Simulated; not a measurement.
## LaCl₃: pressure and energy above given cell against volume ratio

All results are calculated. Plane-wave density functional theory, PAW datasets, Gaussian smearing 0.05 eV: equation of state, the given cell scaled in volume with shape and atoms relaxed at each volume.

The cell before it is scaled or strained (space group Pm-3m, No. 221):
```
LaCl3
1.0
      5.5198     0.0000     0.0000
      0.0000     5.5198     0.0000
      0.0000     0.0000     5.5198
La Cl
1 3
Direct
  0.00000 0.00000 0.00000
  0.50000 0.00000 0.00000
  0.00000 0.00000 0.50000
  0.00000 0.50000 0.00000
```

Settings of every row: paw set soft_2; functional PBEsol; spin treatment none; moment partition spheres; spin axis none; wave cutoff 420 eV; k mesh 6x6x6; symmetry use detected.

Atom hubbard u: 0 on all atoms.

Limits: the cell comes from a prototype or a list of computed structures and needn't be the stable phase.

```
row  volume ratio  V (Å³/atom)  pressure (GPa)  energy above given cell (meV per atom)
  1          0.96       40.364           1.513                                    7.82
  2          0.98       41.205               ?                                       ?
  3             1       42.045           0.031                                       0
  4          1.02       42.886          -0.597                                    1.52
  5          1.04       43.727          -1.159                                    6.15
```

Question: what pressure and energy above given cell should row 2 give?

Worked fit of pressure. Take u = (V_r/V)^(2/3) − 1 with V_r = 42.466 Å³ an atom, which is twice the finite (Eulerian) strain; such expansions in the strain, on which the Birch-Murnaghan equation of state is built, carry the rest volume and the bulk modulus. The shown rows have u = 0.03442, 0.00666, -0.00654, -0.01932. Least squares give pressure = −0.292 + 47.591 × u + 140.88 × u² GPa; a straight line predicts inner rows, each left out in turn, worse (root mean square 0.062 against 0.0005 GPa). All shown rows lie on it to the printed digit. The pressure vanishes at u = 0.0060, or V = 42.08 Å³ an atom, and there the bulk modulus with shape and atoms relaxed is B = −V dP/dV = (2/3)(1 + u) dP/du = 33.1 GPa. The withheld row has u = 0.0203, so the fit gives −0.292 + 47.591 × (0.0203) + 140.88 × (0.0203)² = 0.732 GPa.

The calculation gave 0.731 GPa. The fit lies 0.001 GPa (0.037 % of the column's range) above it, one unit of the last digit.

Worked fit of energy above given cell. Take u = (V_r/V)^(2/3) − 1 with V_r = 42.466 Å³ an atom, which is twice the finite (Eulerian) strain; such expansions in the strain, on which the Birch-Murnaghan equation of state is built, carry the rest volume and the bulk modulus. The shown rows have u = 0.03442, 0.00666, -0.00654, -0.01932. Least squares give energy above given cell = 0.345 − 114.55 × u + 9636 × u² meV per atom; a straight line predicts inner rows, each left out in turn, worse (root mean square 4.3 against 0.027 meV per atom). The rows lie off it by 0.00, -0.01, 0.01, 0.00. Its lowest point lies at u = 0.0059, or V = 42.09 Å³ an atom, and the curvature there gives the bulk modulus with shape and atoms relaxed, B = (4/9)(1 + u)² E″(u)/V = 33 GPa. The withheld row has u = 0.0203, so the fit gives 0.345 − 114.55 × (0.0203) + 9636 × (0.0203)² = 1.99 meV per atom.

The calculation gave 1.97 meV per atom. The fit lies 0.02 meV per atom (1 % of the value, 0.26 % of the column's range) above it; its largest miss of a shown row is 0.01 meV per atom.

Cost: 5 of the runs behind this (PBEsol single point; inputs of 4 atoms) needed 2.4 to 7.7 s of wall time each (median 2.5 s), on 4 threads (processor not recorded). The program was a development build.
